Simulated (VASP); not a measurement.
# HfN: energy along a vibration (SMASS = -2)

HfN, Imm2 (no. 44), 2 atoms in the cell. PBE, energy along a line of displacements; PAW potentials Hf_pv, N (PBE set).

Space group without the displacement: F-43m (no. 216); Mode: optical mode at Gamma along x; Step along the mode (Å): 0.02.

## Input

INCAR:
```
ALGO = Normal ; EDIFF = 1E-7
ENCUT = 600 ; GGA = PE
IBRION = 0 ; ISMEAR = 1
ISYM = 0 ; IWAVPR = 11
KPAR = 2 ; LASPH = T
LCHARG = F ; LREAL = F
LWAVE = F ; NELMIN = 4
NSW = 9 ; POTIM = 1
PREC = Accurate ; SIGMA = 0.15
SMASS = -2
```

KPOINTS:
```
Automatic mesh
0
Gamma
  14 14 14
  0 0 0
```

POSCAR:
```
HfN
1.0
    0.0000000000      2.4548220000      2.4548220000
    2.4548220000      0.0000000000      2.4548220000
    2.4548220000      2.4548220000      0.0000000000
Hf N
1 1
Direct
    0.0011856627     -0.0011856627     -0.0011856627
    0.7348912022      0.7651087978      0.7651087978

    0.0014552954   0.0000000000   0.0000000000
   -0.0185447046   0.0000000000   0.0000000000
```

Commands:
```
cat potpaw_PBE.64/Hf_pv/POTCAR potpaw_PBE.64/N/POTCAR > POTCAR
mpirun -np 2 vasp_std > vasp.out
```

## Result

- Harmonic frequency (THz, negative if unstable): 14.85
- Force constant (eV/Å²): 11.72
- Cubic term (eV/Å³): 0.0
- Quartic term (eV/Å⁴): 6

Energy along the mode:

| Displacement (Å) | Energy (meV) |
|---|---|
| -0.080 | 37.722 |
| -0.060 | 21.167 |
| -0.040 | 9.337 |
| -0.020 | 2.303 |
| 0.000 | 0.000 |
| 0.020 | 2.303 |
| 0.040 | 9.337 |
| 0.060 | 21.167 |
| 0.080 | 37.722 |

OSZICAR:
```
N       E                     dE             d eps       ncg     rms          rms(c)
DAV:   1     0.471808483052E+02    0.47181E+02   -0.87907E+03 30304   0.139E+03
DAV:   2    -0.216988236627E+02   -0.68880E+02   -0.65315E+02 41062   0.272E+02
DAV:   3    -0.247846588453E+02   -0.30858E+01   -0.30537E+01 37951   0.505E+01
DAV:   4    -0.248172734508E+02   -0.32615E-01   -0.32544E-01 37447   0.559E+00
DAV:   5    -0.248178551469E+02   -0.58170E-03   -0.58144E-03 41286   0.628E-01    0.539E+01
DAV:   6    -0.212916266480E+02    0.35262E+01   -0.22353E+01 35370   0.330E+01    0.391E+01
DAV:   7    -0.211987541096E+02    0.92873E-01   -0.11453E+00 35732   0.945E+00    0.251E+01
DAV:   8    -0.211952801590E+02    0.34740E-02   -0.10254E-01 37166   0.351E+00    0.661E+00
DAV:   9    -0.211843298749E+02    0.10950E-01   -0.48997E-02 36779   0.171E+00    0.160E+00
DAV:  10    -0.211841178612E+02    0.21201E-03   -0.17084E-03 38226   0.418E-01    0.139E-01
DAV:  11    -0.211841317084E+02   -0.13847E-04   -0.24142E-04 39005   0.132E-01    0.100E-01
DAV:  12    -0.211841253210E+02    0.63875E-05   -0.49368E-05 37693   0.611E-02    0.507E-02
[... left out ...]
[... last step whole ...]
       N       E                     dE             d eps       ncg     rms          rms(c)
DAV:   1    -0.211839063125E+02    0.16773E-01   -0.13975E+00 30284   0.952E+00    0.801E-01
DAV:   2    -0.211844108203E+02   -0.50451E-03   -0.12635E-02 38561   0.102E+00    0.559E-01
DAV:   3    -0.211841175559E+02    0.29326E-03   -0.11442E-03 42277   0.335E-01    0.858E-02
DAV:   4    -0.211841273070E+02   -0.97511E-05   -0.18628E-04 36983   0.118E-01    0.363E-02
DAV:   5    -0.211841252169E+02    0.20901E-05   -0.41538E-06 38223   0.215E-02    0.146E-02
DAV:   6    -0.211841244246E+02    0.79228E-06   -0.23764E-06 38718   0.147E-02    0.339E-03
DAV:   7    -0.211841244544E+02   -0.29801E-07   -0.34741E-07 35903   0.514E-03
      9 T=  2082. E= -.20915014E+02 F= -.21184124E+02 E0= -.21184256E+02  EK= 0.26911E+00 SP= 0.00E+00 SK= 0.00E+00
```

VASP 6.6.1 took 1140 s on 2 cores (Intel Xeon Platinum 8259CL @ 2.50GHz (Skylake/Cascade Lake)), a shared host.
